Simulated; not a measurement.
Free-standing sheet of CdBrCl (a trial structure of the 1H type), relaxed with PBE+D3(BJ):

```
Cd Cl Br
1.0
     3.77959    0.00000    0.00000
    -1.88980    3.27322    0.00000
     0.00000    0.00000   32.00000
Cd Cl Br
1 1 1
Direct
  0.00000 0.00000 0.50193
  0.33333 0.66667 0.55163
  0.33333 0.66667 0.44645
```

The calculation used DFT PBE+D3(BJ), scalar-relativistic, plane waves, PAW. Cutoff 420 eV; k points 9×9×1 on the computed 3-atom cell (Γ-centred); Gaussian smearing, width 0.02 eV; no spin polarisation. No periodic images along c.

For this level, the band gap on the sampled k points is 2.53 eV, the least direct gap is 2.53 eV (the gap is direct) and the ionisation potential from the Kohn-Sham band edge is 7.31 eV (top face), 7.04 eV (bottom face). The electron affinity from the Kohn-Sham band edge is 4.78 eV (top face), 4.51 eV (bottom face).

Q: What does r2SCAN give at the same atoms (9×9×1 mesh, 500 eV)?

A: Band gap on the sampled k points 3.03 eV; least direct gap 3.03 eV (the gap is direct); ionisation potential from the Kohn-Sham band edge 7.66 eV (top face), 7.44 eV (bottom face); electron affinity from the Kohn-Sham band edge 4.63 eV (top face), 4.41 eV (bottom face).

Q: What does PBE+D3(BJ) with spin-orbit coupling give at the same atoms (9×9×1 mesh, 420 eV)?

A: Band gap on the sampled k points 2.36 eV; least direct gap 2.36 eV (the gap is direct); ionisation potential from the Kohn-Sham band edge 7.14 eV (top face), 6.86 eV (bottom face); electron affinity from the Kohn-Sham band edge 4.77 eV (top face), 4.50 eV (bottom face).

Wall-clock times with 3 atoms in the input: r2SCAN single point, 45 s; PBE+D3(BJ) single point, 62 s; PBE+D3(BJ) single point with spin-orbit coupling, 3.3 min. They ran on one thread (processor not recorded). Each time covers all that its run computed. The program was a development build.
